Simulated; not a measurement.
MgZnO2, ordered on the rocksalt lattice (R-3m) with 4 atoms a cell, relaxed with r2SCAN. The symmetry is R-3m (No. 166, trigonal); a = 3.001 Å, c = 14.625 Å in the conventional setting, 9.50 Å³ an atom. Mg is surrounded by 6 O at 2.10 Å; Zn is surrounded by 6 O at 2.14 Å; O is surrounded by 3 Mg at 2.10 Å and 3 Zn at 2.14 Å.

```
Mg Zn O
1.0
     1.50035    0.86622    4.87497
    -1.50035    0.86622    4.87497
     0.00000   -1.73245    4.87497
Mg Zn O
1 1 2
Direct
  0.00000 0.00000 0.00000
  0.50000 0.50000 0.50000
  0.25225 0.25225 0.25225
  0.74775 0.74775 0.74775
```

3 runs of the program on this cell differ in the functional (and in the settings that go with it). Levels are in eV from each run's valence top; v1 is the last filled band, c1 the first empty one.

Run A, mean stress +0.2 GPa (compression positive):
```tsv
point	v5	v3	v1	c1	c2	c3
Γ	-0.62	-0.59	-0.38	5.19	9.19	14.57
T	-3.33	-1.03	0.00	7.64	8.52	15.03
H₂	-3.92	-2.87	-0.87	10.67	12.04	12.24
```

Run B, mean stress 0.0 GPa (compression positive):
```tsv
point	v5	v3	v1	c1	c2	c3
Γ	-0.75	-0.73	-0.34	3.38	7.42	12.47
T	-3.01	-1.13	0.00	5.65	6.73	13.14
H₂	-3.53	-2.62	-0.74	8.50	10.18	10.30
```

Run C, mean stress +6.8 GPa (compression positive):
```tsv
point	v5	v3	v1	c1	c2	c3
Γ	-0.73	-0.71	-0.33	2.68	6.61	11.38
T	-3.04	-1.10	0.00	4.99	5.91	12.15
H₂	-3.50	-2.59	-0.73	7.67	9.31	9.43
```

Task: Match the runs to PBE, r2SCAN, PBE0.

Result: A is PBE0, B is r2SCAN, C is PBE. In order of the gap: PBE 2.68, r2SCAN 3.38, PBE0 5.19 eV.

No spin polarisation. The prototype was imposed, so other structures may be more stable.

The stress of a hybrid is loosely converged in these runs.

Wall-clock times with 4 atoms in the input: PBE band structure, 6.7 s; r2SCAN single point, 13 s; r2SCAN relaxation, 30 s; PBE relaxation, 45 s; PBE0 single point, 2.7 min. They ran on 2 threads of Arm Neoverse N1. Launch command: `dft run input.yaml --threads 2 --pin off --max-ram 2211MiB --backend cpu --events-out ev --progress --plain --runs-dir out`. The times give a sense of scale, and aren't a controlled comparison. The hosts were shared with other jobs. The program was a development build.
